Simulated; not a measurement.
The elements of this relaxed trial crystal are hidden behind letters.

```
lattice vectors (Å)
   3.1161    0.0000    0.0000
  -1.5580    2.6986    0.0000
   0.0000    0.0000    7.7492
fractional positions
X 0.0000 0.5000 0.3333
X 0.5000 0.0000 0.0000
X 0.5000 0.5000 0.6667
Z 0.5000 0.5000 0.1667
Z 0.0000 0.5000 0.8333
Z 0.5000 0.0000 0.5000
```

All numbers below come from DFT PBE, scalar-relativistic, plane waves, PAW. Plane waves to 420 eV, a 12×12×4 mesh through Γ for the 6-atom cell and 0.02 eV Gaussian smearing; no spin polarisation.

- Space group: P6_422 (No. 181)
- Conventional cell: a = 3.116 Å, c = 7.749 Å
- Volume per atom: 10.86 Å³
- Density: 3.08 g/cm³
- Formation energy: −2.470 eV/atom
- Gap on the 12×12×4 mesh of the 6-atom cell: 3.02 eV

Energies are uncorrected and count from the elements' standard states at the same level.

Task: X is an s-block element of period 3 and Z is a p-block element of period 2. Which elements are they?

Result: X = Mg, Z = O, so the formula is MgO. Density times volume gives a mean mass of 3.08 × 10.86/1.6605 = 20.1 u per atom, and this set has 20.2 u. Among the elements that the hints allow, noble gases aside, only these give it. Around Mg lie 4 O at 2.02 Å; O has 4 Mg at 2.02 Å.

Kohn–Sham gaps at this level usually fall short of measured ones. Symmetry constrained the relaxation, so the result can be a saddle point.

Wall times with 6 atoms in the input, where recorded: PBE single point, 2.5 s; PBE cell relaxation (2 runs), 25 to 34 s each. They ran on one thread of Arm Neoverse V2. Launch command: `dft run input.yaml --threads 1 --pin off --max-ram 2560MiB --backend cpu --events-out ev --progress --plain --runs-dir out`. This isn't a like-for-like benchmark. The hosts were shared, and the program was a development build.
